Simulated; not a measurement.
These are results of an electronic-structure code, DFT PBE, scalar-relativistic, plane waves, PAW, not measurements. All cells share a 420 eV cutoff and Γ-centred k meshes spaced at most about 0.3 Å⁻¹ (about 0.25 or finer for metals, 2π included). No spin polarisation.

Each guess is relaxed in cell and atoms at zero pressure, on a coarse mesh first where it starts far from rest and then on a converged one. The steps can't lower the symmetry of the start, but it can rise. Energies are static (0 K, no zero-point motion).

Two unrelaxed guesses for Hf2TaN3:

A.

```yaml
crystal:
  lattice:
    - [3.44849, 0.00000, 0.00000]
    - [-1.72424, 2.98648, 0.00000]
    - [0.00000, 0.00000, 8.28809]
  atoms:
    - { symbol: Hf, position: [0.00000, 0.00000, 0.31799] }
    - { symbol: Hf, position: [0.00000, 0.00000, 0.68201] }
    - { symbol: Ta, position: [0.00000, 0.00000, 0.00000] }
    - { symbol: N, position: [0.50000, 0.00000, 0.00000] }
    - { symbol: N, position: [0.00000, 0.50000, 0.00000] }
    - { symbol: N, position: [0.50000, 0.50000, 0.00000] }
```

B.

```yaml
crystal:
  lattice:
    - [3.61946, 0.00000, 0.00000]
    - [-1.80973, 3.13455, 0.00000]
    - [0.00000, 0.00000, 8.70365]
  atoms:
    - { symbol: Hf, position: [0.00000, 0.00000, 0.17592] }
    - { symbol: Hf, position: [0.00000, 0.00000, 0.82408] }
    - { symbol: Ta, position: [0.00000, 0.00000, 0.50000] }
    - { symbol: N, position: [0.33333, 0.66667, 0.00000] }
    - { symbol: N, position: [0.66667, 0.33333, 0.00000] }
    - { symbol: N, position: [0.00000, 0.00000, 0.00000] }
```

**Question.** Do they relax into the same structure? If not, which is lower?

**Answer.** No. A ends lower, by 129 meV/atom. A: P6/mmm at 14.2 Å³/atom → P6/mmm at 20.8 Å³/atom; B: P6/mmm at 16.5 Å³/atom → P6/mmm at 16.2 Å³/atom. Counting N atoms around Hf and Ta (those within 1.25 times the shortest such distance or 1.15 times the sum of covalent radii, 1.27 where that leaves under three; a plus sign parts nearer from farther groups; the shortest distance is added where it exceeds 1.18 times the sum of covalent radii), the end of A has Hf 6 from 3.5 Å, Ta 6 and the end of B has Hf 1+6, Ta 14+12 from 4.9 Å. End of A. Conventional cell: a = 4.099 Å, c = 8.583 Å. Hf is surrounded by 1 Hf at 2.82 Å and 1 Ta at 2.88 Å; Ta is surrounded by 6 N at 2.05 Å and 2 Hf at 2.88 Å; around N lie 4 N at 2.05 Å and 2 Ta at 2.05 Å. End of B. Conventional cell: a = 3.400 Å, c = 9.702 Å. Hf is surrounded by 1 N at 2.01 Å, 6 N at 2.81 Å and 1 Ta at 2.84 Å; around Ta lie 2 Hf at 2.84 Å and 6 Ta at 3.40 Å; N on a site of symmetry -6m2 has 6 N at 1.96 Å; 1 more site not described.

Ends held by symmetry can be saddle points. Neither end is the lowest form computed: that has space group P4mm (No. 99) and lies 2.94 eV/atom below the better end. Even the lowest of the cells shown lies +1.74 eV/atom against the elements. These runs have no spin–orbit coupling, which can matter for Hf and Ta. Some structure types and database cells were kept out of the candidates from the start, so a known form may be missing.
